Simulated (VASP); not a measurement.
GeSe in VASP 6.6.1, single-point calculation

INCAR

```
IBRION = -1
LREAL = .FALSE.
ISIF = 2
ISMEAR = -1
MAGMOM = 2 2
ALGO = Fast
LWAVE = .FALSE.
NSW = 0
ISYM = 3
GGA = PE
SIGMA = 0.02
LCHARG = .FALSE.
ENCUT = 520
LASPH = .TRUE.
NELM = 120
PREC = Accurate
NBANDS = 17
ISPIN = 2
EDIFF = 1E-7
```

KPOINTS

```
KPOINTS created by Atomic Simulation Environment
0
Gamma
8 8 8
0 0 0
```

POSCAR

```
Ge Se
 1.0000000000000000
     0.0000000000000000    2.7265638485000001    2.7265638485000001
     2.7265638485000001    0.0000000000000000    2.7265638485000001
     2.7265638485000001    2.7265638485000001    0.0000000000000000
 Ge  Se
   1   1
Cartesian
  0.0000000000000000  0.0000000000000000  0.0000000000000000
  2.7265638485000001  2.7265638485000001  2.7265638485000001
```

The recommended PBE PAW datasets give the neutral cell 20 valence electrons.

Command

```
mpirun -np 1 vasp_std
```

OSZICAR

```
N       E                     dE             d eps       ncg     rms          rms(c)
DAV:   1     0.116412864223E+03    0.11641E+03   -0.97983E+03  2131   0.255E+03
DAV:   2     0.668414788548E+01   -0.10973E+03   -0.10584E+03  2165   0.446E+02
DAV:   3    -0.656273525440E+01   -0.13247E+02   -0.13104E+02  2296   0.991E+01
DAV:   4    -0.686978266460E+01   -0.30705E+00   -0.30675E+00  2365   0.151E+01
DAV:   5    -0.687332488745E+01   -0.35422E-02   -0.35420E-02  2471   0.190E+00
```

Standard output (part)

```
POSCAR found type information on POSCAR GeSe
 POSCAR found :  2 types and       2 ions
 LDA part: xc-table for (Slater+PW92), standard interpolation
 POSCAR, INCAR and KPOINTS ok, starting setup
 WAVECAR not read
 entering main loop
|                     _     ____    _    _    _____     _                     |
|                    | |   | |_) | | |  | | | |  __    | |                    |
|                    |_|   |  _ <  | |  | | | | |_ |   |_|                    |
|                     _    | |_) | | |__| | | |__| |    _                     |
|     internal error in CHECK_FULL_KPOINTS: KPOINTS_FULL not properly         |
|     initialised                                                             |
|     If you are not a developer, you should not encounter this problem.      |
|     Please submit a bug report.                                             |
```

VASP stopped with an error.

The run took about 11 s on one core of a shared host (Intel Xeon Platinum 8488C) and held 0.16 GiB at most.
